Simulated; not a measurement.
# Mg2ZnO3: stable or not

The cell was found from a structure generator's guess, not taken from experiment.

Theory: DFT PBE, scalar-relativistic, plane waves, PAW. Settings of the last relaxation (6-atom cell): 420 eV, 12×12×12 k points, Gaussian smearing of 0.02 eV, no spin polarisation.

```cif
data_structure
_symmetry_space_group_name_H-M 'P 1'
_symmetry_Int_Tables_number 1
_cell_length_a 6.7612
_cell_length_b 6.7612
_cell_length_c 6.7612
_cell_angle_alpha 154.105
_cell_angle_beta 154.105
_cell_angle_gamma 36.947
_cell_volume 58.87
loop_
_atom_site_label
_atom_site_type_symbol
_atom_site_fract_x
_atom_site_fract_y
_atom_site_fract_z
_atom_site_occupancy
Mg1 Mg 0.66561 0.66561 0.00000 1
Mg2 Mg 0.33439 0.33439 0.00000 1
Zn1 Zn 0.00000 0.00000 0.00000 1
O1 O 0.16834 0.16834 0.00000 1
O2 O 0.83166 0.83166 0.00000 1
O3 O 0.50000 0.50000 0.00000 1
```

Energies over the elements count from the elements' standard structures at the same level (O₂ as a molecule), with no fitted energy shifts.

Task: These tests were run: energy against the elements; random kick, then relaxation without symmetry; phonons at Γ; elastic tensor. What do they show?

Result:

```json
{"test": "energy against the elements", "result": "−2.218 eV/atom"}
{"test": "random kick, then relaxation without symmetry", "result": "returns"}
{"test": "phonons at Γ", "result": "lowest optical mode 157 cm⁻¹"}
{"test": "elastic tensor", "result": "least eigenvalue 69 GPa"}
```

It fails none of these tests. Whether a mixture of other phases lies lower isn't tested here. Phonons away from Γ weren't computed.

The kick test ran on a coarse mesh. The run for the phonons used a 12×12×12 k mesh. The run for the elastic tensor used a 12×12×12 k mesh.

Wall times, where recorded: PBE single point (6 atoms), 3.5 s; PBE cell relaxation (2 runs, 6 atoms), 18 to 27 s each; PBE elastic-constant run (6 atoms), 8.3 min; PBE phonon run, 34 min. They ran on one thread of Intel Xeon 6975P-C (Granite Rapids). Launch command: `dft run input.yaml --threads 1 --pin off --max-ram 2560MiB --backend cpu --events-out ev --progress --plain --runs-dir out`. This isn't a like-for-like benchmark. The hosts were shared, so the times are rough. The program was a development build.
